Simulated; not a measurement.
PbHfO₃ built on the cubic perovskite prototype: a field-response calculation (clamped ions) in a PAW code (r2SCAN). The geometry is the r2SCAN minimum.

```yaml
crystal:
  lattice:
    - [4.1319958926, 0.0, 0.0]
    - [0.0, 4.1319958926, 0.0]
    - [0.0, 0.0, 4.1319958926]
  atoms:
    - { symbol: Pb, position: [0.0, 0.0, 0.0] }
    - { symbol: Hf, position: [0.5, 0.5, 0.5] }
    - { symbol: O, position: [0.5, 0.5, 0.0] }
    - { symbol: O, position: [0.5, 0.0, 0.5] }
    - { symbol: O, position: [0.0, 0.5, 0.5] }
kpoints:
  mp_grid: { grid: [6, 6, 6] }
hamiltonian:
  xc: r2scan
scf:
  occupations: { method: fixed }
dielectric: {}
```

The output follows, shortened, with numbered blanks.
```
Functional definition: r2SCAN
Crystal: 5 atoms, lattice volume = 70.547 Å³
[1]
Bands: 35, of which v1, the nominal top of the filled ones, is band 29 counted from 1 (28 counted from 0)
Symmetry: 48 space group operations
k-points: 40 of 216 (irreducible under 8 space group operations, time reversal used)
SCF 1 converged in 9 iterations: F = -29365.462523 eV  dr2 = 9.81e-11
SCF 1 converged in 4 iterations: F = -29365.418647 eV  dr2 = 3.25e-8
SCF converged after 9 iterations
Free energy (F): -29365.462523 eV
Fermi energy:    11.179252 eV
--- Per-component energies (eV) ---
  E_band       = -101.622471
  E_kinetic    = 1235.478779
  E_local      = -8201.256110
  E_nonlocal   = -753.241241
  E_hartree    = 3677.568069
  E_xc         = -713.972172
  E_vxc        = -757.443243
  E_paw        = -17861.708688
  E_vpaw       = 974.590272
  E_vtau       = 45.109874
  E_ewald      = -6749.525241
  E_core_change = 1.191202
--- Dielectric response (ions clamped): 3 representative field directions + reference, inside a basis on a mesh of 216 k-points ---
  ε∞ (high-frequency dielectric tensor):
[2]
  Born effective charges Z* (e; rows j = field, columns β = displacement):
    site 0:
[3]
    site 1:
[4]
    site 2:
[5]
    site 3:
[6]
    site 4:
[7]
  ε∞ is read to err by 2.1e-2, Z* by 3.3e-2 e
```

Problem. Give the withheld lines. They hold the Born charges, ε∞ (with the ionic part, where printed), cutoff and plane waves at Γ.

Solution.
```
[1]
Basis set: ecut = 500 eV, 1791 PW (Γ)
[2]
        6.010008     0.000000     0.000000
        0.000000     6.010008     0.000000
        0.000000     0.000000     6.010008
[3]
         3.88761    0.00000    0.00000
         0.00000    3.88761    0.00000
         0.00000    0.00000    3.88761
[4]
         5.64571    0.00000    0.00000
         0.00000    5.64571    0.00000
         0.00000    0.00000    5.64571
[5]
        -2.49235    0.00000    0.00000
         0.00000   -2.49235    0.00000
         0.00000    0.00000   -4.54862
[6]
        -2.49235    0.00000    0.00000
         0.00000   -4.54862    0.00000
         0.00000    0.00000   -2.49235
[7]
        -4.54862    0.00000    0.00000
         0.00000   -2.49235    0.00000
         0.00000    0.00000   -2.49235
```

The electronic dielectric tensor ε∞ is 6.01 in all directions. Born charges, averaged over directions: Pb +3.89, Hf +5.65, O -3.18 e.

Run as `dft run input.yaml --threads 4 --pin off --max-ram 7372MiB --backend cpu --events-out ev --progress --plain --runs-dir out`.

Problem. What wall time did it need on 4 threads of Intel(R) Xeon(R) 6975P-C (Granite Rapids), with other jobs on the host, load about 0.3 per core, and what peak of host memory did it reach?

Solution. About 20 s, with a peak of 1.2 GiB.

No spin polarisation and no zero-point or thermal motion; the cell was built from a prototype and may be hypothetical.
